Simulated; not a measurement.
# Bi started on a Ge site next to H started in the widest void in diamond Ge, 65 atoms, charge +1

Theory: DFT, PBEsol, PAW, plane waves.

Command:

```sh
dft run in.yaml --threads 8 --pin off --max-ram 118750MiB --runs-dir r --events-out ev --progress --plain --backend cuda --devices 0, --max-vram 170GiB
```

The input less its lattice and atoms (starting moments on atoms near the defect: 1 μB in all):

```yaml
crystal:
  symmetry: { detect: false }
kpoints:
  mp_grid: { grid: [1, 1, 1], shift: [0.25, 0.25, 0.25] }
hamiltonian:
  xc: pbesol
total_charge: 1
magnetization:
  spin_polarized: true
scf:
  occupations: { method: fermi_dirac, width: 0.01 }
relax:
  f_tol: 0.03
  max_steps: 80
  escape_saddle: false
  adjacent_minimum: "off"
output:
  forces: true
  eigenvalues: true
  populations: true
  charged_corrections: { epsilon: 16 }
```

Start:

```xyz
65
Lattice="11.3512 0.0000 0.0000 0.0000 11.3512 0.0000 0.0000 0.0000 11.3512" Properties=species:S:1:pos:R:3 pbc="T T T"
Ge   11.3429    0.0076    0.0073
Ge    0.0154   11.3344    5.6531
Ge   11.3322    5.6790   11.3349
Ge   11.3473    5.6942    5.6582
Ge    5.6976   11.3148    0.0344
Ge    5.6660   11.3420    5.6754
Ge    5.6580    5.6555   11.3038
Ge    1.4000    1.3917    1.4448
Ge    1.4351    1.4446    7.0632
Ge    1.4410    7.0927    1.4209
Ge    1.4098    7.0799    7.1016
Ge    7.0920    1.4291    1.4152
Ge    7.1074    1.4506    7.1021
Ge    7.1021    7.0836    1.3938
Ge    7.0670    7.1234    7.1451
Ge    2.8450    2.7889   11.3093
Ge    2.8543    2.8454    5.6781
Ge    2.8383    8.5577   11.3467
Ge    2.8494    8.4904    5.6795
Ge    8.5488    2.8179   11.3153
Ge    8.5079    2.8169    5.6872
Ge    8.4808    8.4803   11.3224
Ge    8.5182    8.5204    5.7023
Ge    4.2668    4.2844    1.4629
Ge    4.2365    4.2565    7.1143
Ge    4.2331    9.9473    1.3621
Ge    4.2527    9.9264    7.1091
Ge    9.9444    4.2675    1.3937
Ge    9.9601    4.2417    7.1074
Ge    9.9480    9.9505    1.4514
Ge    9.8985    9.9644    7.1180
Ge    2.8766   11.3382    2.7972
Ge    2.8454    0.0032    8.4895
Ge    2.8429    5.6430    2.8481
Ge    2.8386    5.6755    8.5044
Ge    8.5179    0.0055    2.8024
Ge    8.4973    0.0078    8.5338
Ge    8.5229    5.6944    2.8111
Ge    8.5178    5.6813    8.5133
Ge    4.2349    1.4347    4.2356
Ge    4.2736    1.4451    9.9608
Ge    4.2501    7.0830    4.2589
Ge    4.2198    7.1004    9.9301
Ge    9.9631    1.4021    4.2674
Ge    9.9035    1.4212    9.9297
Ge    9.9270    7.1169    4.2636
Ge    9.9427    7.1148    9.9394
Ge   11.3485    2.8261    2.8210
Ge    0.0011    2.8465    8.5077
Ge   11.3450    8.5120    2.8472
Ge    0.0008    8.5438    8.5418
Ge    5.6878    2.8485    2.7866
Ge    5.6784    2.8562    8.5226
Ge    5.6821    8.5089    2.8378
Ge    5.6681    8.5514    8.5147
Ge    1.3789    4.2534    4.2558
Ge    1.4243    4.2609    9.9172
Ge    1.4412    9.9523    4.2194
Ge    1.4092    9.9211    9.9228
Ge    7.0822    4.2815    4.2840
Ge    7.1038    4.2591    9.9234
Ge    7.1205    9.9399    4.2826
Ge    7.1188    9.9231    9.9443
Bi    5.6730    5.6632    5.6743
H     4.2695    4.2573    4.2317
```

Steps:

| step | energy less the first (eV) | largest force component (eV/Å) |
| --- | --- | --- |
| start | 0.000 | 2.299 |
| 1 | -1.509 | 0.447 |
| 2 | -1.713 | 0.137 |
| 3 | -1.747 | 0.059 |
| 4 | -1.749 | 0.020 |
| 5 | -1.750 | 0.031 |
| 6 | -1.751 | 0.039 |
| 7 | -1.752 | 0.039 |
| 8 | -1.753 | 0.024 |
| 9 | -1.753 | 0.024 |

A structure on the way, about -1.71 eV from the start:

```xyz
65
Lattice="11.3512 0.0000 0.0000 0.0000 11.3512 0.0000 0.0000 0.0000 11.3512" Properties=species:S:1:pos:R:3 pbc="T T T"
Ge    0.0092    0.0042   11.3437
Ge    0.0237    0.0331    5.7067
Ge    0.0330    5.7061    0.0268
Ge   11.3427    5.6750    5.6721
Ge    5.7099    0.0264    0.0097
Ge    5.6808   11.3443    5.6677
Ge    5.6816    5.6826    0.0022
Ge    1.4200    1.4261    1.4091
Ge    1.4395    1.4496    7.1140
Ge    1.4441    7.1026    1.4605
Ge    1.4118    7.0964    7.0850
Ge    7.1008    1.4481    1.4511
Ge    7.0852    1.4097    7.0888
Ge    7.0880    7.0996    1.4232
Ge    7.1812    7.1701    7.1500
Ge    2.8351    2.8370   11.3362
Ge    2.8436    2.8483    5.5916
Ge    2.8331    8.5104    0.0064
Ge    2.7854    8.5952    5.6816
Ge    8.5179    2.8325    0.0036
Ge    8.5954    2.7816    5.6849
Ge    8.5294    8.5209    0.0018
Ge    8.5531    8.5528    5.6489
Ge    4.2485    4.2458    1.3849
Ge    4.0988    4.1036    7.2693
Ge    4.2532    9.9766    1.3886
Ge    4.2543    9.9515    7.1029
Ge    9.9642    4.2569    1.3835
Ge    9.9296    4.2673    7.1051
Ge    9.9316    9.9419    1.4131
Ge    9.9632    9.9489    7.0914
Ge    2.8198   11.3443    2.8343
Ge    2.8281    0.0021    8.5208
Ge    2.8612    5.5999    2.8473
Ge    2.7871    5.6883    8.5805
Ge    8.5302    0.0044    2.8243
Ge    8.5343    0.0030    8.5024
Ge    8.5903    5.6874    2.7820
Ge    8.5439    5.6722    8.5462
Ge    4.2463    1.3889    4.2546
Ge    4.2471    1.3751    9.9654
Ge    4.0990    7.2910    4.0990
Ge    4.2636    7.1075    9.9437
Ge    9.9652    1.3820    4.2524
Ge    9.9359    1.4297    9.9361
Ge    9.9440    7.1075    4.2512
Ge    9.9520    7.0973    9.9590
Ge   11.3483    2.8291    2.8235
Ge    0.0058    2.8361    8.5163
Ge    0.0073    8.5286    2.8171
Ge    0.0098    8.5114    8.5114
Ge    5.6027    2.8421    2.8474
Ge    5.6896    2.7802    8.5776
Ge    5.6945    8.5939    2.7788
Ge    5.6825    8.5380    8.5316
Ge    1.3832    4.2569    4.2480
Ge    1.3734    4.2595    9.9736
Ge    1.3612    9.9717    4.2659
Ge    1.4213    9.9343    9.9407
Ge    7.2810    4.0970    4.1013
Ge    7.0933    4.2622    9.9478
Ge    7.1000    9.9540    4.2497
Ge    7.1015    9.9575    9.9485
Bi    5.5856    5.5838    5.5666
H     4.1730    4.1872    4.1796
```

End:

```xyz
65
Lattice="11.3512 0.0000 0.0000 0.0000 11.3512 0.0000 0.0000 0.0000 11.3512" Properties=species:S:1:pos:R:3 pbc="T T T"
Ge    0.0078    0.0043   11.3497
Ge    0.0183    0.0272    5.7031
Ge    0.0166    5.7089    0.0204
Ge   11.3291    5.6872    5.6818
Ge    5.7022    0.0049    0.0003
Ge    5.6817   11.3432    5.6785
Ge    5.6812    5.6836   11.3394
Ge    1.4214    1.4250    1.4203
Ge    1.4658    1.4620    7.0812
Ge    1.4633    7.0872    1.4555
Ge    1.4162    7.0937    7.0890
Ge    7.1086    1.4263    1.4226
Ge    7.0937    1.4173    7.0931
Ge    7.0942    7.0982    1.4124
Ge    7.1402    7.1322    7.1273
Ge    2.8372    2.8381   11.3392
Ge    2.8797    2.8831    5.5823
Ge    2.8353    8.5193   11.3499
Ge    2.7916    8.5883    5.6842
Ge    8.5299    2.8341   11.3440
Ge    8.5748    2.8006    5.6867
Ge    8.5229    8.5182   11.3419
Ge    8.5341    8.5343    5.6721
Ge    4.2641    4.2497    1.3913
Ge    4.0978    4.1003    7.3005
Ge    4.2537    9.9651    1.3864
Ge    4.2613    9.9411    7.1117
Ge    9.9530    4.2659    1.3906
Ge    9.9349    4.2610    7.1162
Ge    9.9365    9.9318    1.4190
Ge    9.9431    9.9461    7.0948
Ge    2.8366   11.3450    2.8312
Ge    2.8359    0.0058    8.5120
Ge    2.8757    5.5914    2.8732
Ge    2.7914    5.6905    8.5821
Ge    8.5302   11.3503    2.8280
Ge    8.5232   11.3490    8.5110
Ge    8.5742    5.6929    2.7943
Ge    8.5335    5.6790    8.5279
Ge    4.2640    1.3922    4.2457
Ge    4.2538    1.3901    9.9625
Ge    4.0975    7.3018    4.0972
Ge    4.2612    7.1148    9.9385
Ge    9.9532    1.3939    4.2627
Ge    9.9363    1.4225    9.9278
Ge    9.9349    7.1194    4.2574
Ge    9.9426    7.0996    9.9418
Ge   11.3403    2.8290    2.8239
Ge    0.0205    2.8278    8.5082
Ge    0.0197    8.5144    2.8225
Ge    0.0075    8.5150    8.5088
Ge    5.6474    2.8193    2.8148
Ge    5.7001    2.7891    8.5784
Ge    5.6998    8.5822    2.7840
Ge    5.6902    8.5213    8.5164
Ge    1.3559    4.2627    4.2569
Ge    1.3748    4.2654    9.9693
Ge    1.3749    9.9737    4.2611
Ge    1.4155    9.9378    9.9326
Ge    7.2588    4.1106    4.1065
Ge    7.1046    4.2689    9.9438
Ge    7.1047    9.9475    4.2639
Ge    7.0934    9.9399    9.9350
Bi    5.5372    5.5580    5.5549
H     4.1700    4.2726    4.2739
```

Self-consistency was reached.

Time: 13 s of wall time on one NVIDIA GB200 with 8 processor threads, on a host shared with other runs; peak host memory 2.2 GiB.

(1) How much energy did the relaxation gain, and which atom moved most?

The moment started at 1 μB and ended at 0.0 μB; no other spin state is shown. The program warned that the state may not be the lowest. The one k point has no symmetry partners, which can distort the end along one axis.

Results:

(1) 1.75 eV in 9 steps, from a start with small random displacements (neighbours that lie too close to an added atom are first pushed off); atom 42 (Ge) moved 0.31 Å, the median atom 0.04 Å (drift of the whole cell removed).
